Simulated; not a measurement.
ZrO2: ⁹¹Zr nuclear quadrupole resonance

Cell: a COD entry, its atoms then relaxed with PBE in this cell.

```cif
data_structure
_symmetry_space_group_name_H-M 'P 1'
_symmetry_Int_Tables_number 1
_cell_length_a 5.2600
_cell_length_b 5.0680
_cell_length_c 5.0770
_cell_angle_alpha 90.000
_cell_angle_beta 90.000
_cell_angle_gamma 90.000
_cell_volume 135.34
loop_
_atom_site_label
_atom_site_type_symbol
_atom_site_fract_x
_atom_site_fract_y
_atom_site_fract_z
_atom_site_occupancy
Zr1 Zr 0.96898 0.73294 0.75353 1
Zr2 Zr 0.03102 0.26706 0.25353 1
Zr3 Zr 0.46898 0.26706 0.75353 1
Zr4 Zr 0.53102 0.73294 0.25353 1
O5 O 0.63148 0.92870 0.88941 1
O6 O 0.36852 0.07130 0.38941 1
O7 O 0.13148 0.07130 0.88941 1
O8 O 0.86852 0.92870 0.38941 1
O9 O 0.76717 0.46096 0.00106 1
O10 O 0.23283 0.53904 0.50106 1
O11 O 0.26717 0.53904 0.00106 1
O12 O 0.73283 0.46096 0.50106 1
```

Atoms are numbered from 1 in the order listed; like atoms form one site, named after its first atom.

Level of theory: DFT, r2SCAN, plane waves and PAW (field gradients read without the response of the frozen cores, which leaves them typically 4 to 6 % off), scalar-relativistic, 500 eV cutoff, Γ-centred 4×5×5 k-points, Fermi–Dirac smearing 0.02 eV.

⁹¹Zr: I = 5/2, Q = -176.0 mb (year-2017 value). Static lattice, zero field.

Q: Predict the zero-field ⁹¹Zr lines of each site.

A: For I = 5/2 and η = 0 the lines are 3|C_Q|/20 and twice that; η pulls their ratio below 2. At large η the states mix, and weaker lines appear at sums of the main ones; lines under 5 % of the strongest are left out.

```
site       atoms  V_zz (10²¹ V/m²)  C_Q (MHz)     η  line frequencies (MHz)
  Zr  1, 2, 3, 4              4.49      -19.1  0.82        4.49, 5.21, 9.70
```

Without spin–orbit coupling (the program notes it for Zr) the gradients can shift by some per cent, and by up to a factor of two, as the program warns.

The run behind this (12 atoms in its input) took 15 s on one thread of AMD EPYC 9R45 (Zen 5), with a peak memory of 0.73 GiB. The command was `dft run input.yaml --threads 1 --pin off --max-ram 3072MiB --backend cpu --events-out ev --progress --plain --runs-dir out`. The host was shared, and the program was a development build.
